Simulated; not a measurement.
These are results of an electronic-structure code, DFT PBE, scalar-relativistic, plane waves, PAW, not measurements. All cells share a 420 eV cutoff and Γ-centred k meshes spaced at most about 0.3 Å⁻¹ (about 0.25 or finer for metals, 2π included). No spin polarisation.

Each guess is relaxed in cell and atoms at zero pressure, on a coarse mesh first where it starts far from rest and then on a converged one. The steps can't lower the symmetry of the start, but it can rise. Energies are static (0 K, no zero-point motion).

Two unrelaxed guesses for Si₅W:

A.

```
CELL_PARAMETERS angstrom
5.27382 0.00000 0.00000
-2.63691 4.56727 0.00000
0.00000 0.00000 4.75430
ATOMIC_POSITIONS crystal
Si 0.67738 0.00000 0.50000
Si 0.00000 0.67738 0.50000
Si 0.32262 0.32262 0.50000
Si 0.33333 0.66667 0.00000
Si 0.66667 0.33333 0.00000
W 0.00000 0.00000 0.00000
```

B.

```
CELL_PARAMETERS angstrom
5.24192 0.00000 0.00000
-2.62096 4.53964 0.00000
0.00000 0.00000 4.21939
ATOMIC_POSITIONS crystal
Si 0.33333 0.66667 0.00000
Si 0.66667 0.33333 0.00000
Si 0.50000 0.00000 0.50000
Si 0.50000 0.50000 0.50000
Si 0.00000 0.50000 0.50000
W 0.00000 0.00000 0.00000
```

Problem. Where do they end, and which end is lower?

Solution. A ends lower, by 0.51 eV/atom. A: P-62m at 19.1 Å³/atom → P-62m at 14.0 Å³/atom; B: P6/mmm at 16.7 Å³/atom → P6/mmm at 15.0 Å³/atom. Counting Si atoms around W (those within 1.25 times the shortest such distance or 1.15 times the sum of covalent radii, 1.27 where that leaves under three; a plus sign parts nearer from farther groups), the end of A has W 12 and the end of B has W 6+12. The end of B holds Si–Si nets (shortest 2.35 Å); in the end of A the shortest Si–Si distance is 2.59 Å, near bonding range too. End of A. Conventional cell: a = 4.635 Å, c = 4.523 Å. Si on a site of symmetry m2m is surrounded by 10 Si at 2.59–2.75 Å and 2 W at 2.71 Å; Si on a site of symmetry -6 has 9 Si at 2.68–2.75 Å and 3 W at 2.68 Å; around W lie 12 Si at 2.68–2.71 Å. End of B. Conventional cell: a = 4.708 Å, c = 4.688 Å. Si on a site of symmetry -6m2 is surrounded by 9 Si at 2.71–2.72 Å and 3 W at 2.72 Å; Si on a site of symmetry mmm has 4 Si at 2.35 Å and 4 Si at 2.71 Å; around W lie 6 Si at 2.72 Å and 12 Si at 3.32 Å.

Ends held by symmetry can be saddle points. Even the lowest of the cells shown lies +0.24 eV/atom against the elements. Spin–orbit coupling, which can matter for W, is left out. Some types were kept out of the candidates beforehand, so the set may lack a known form.
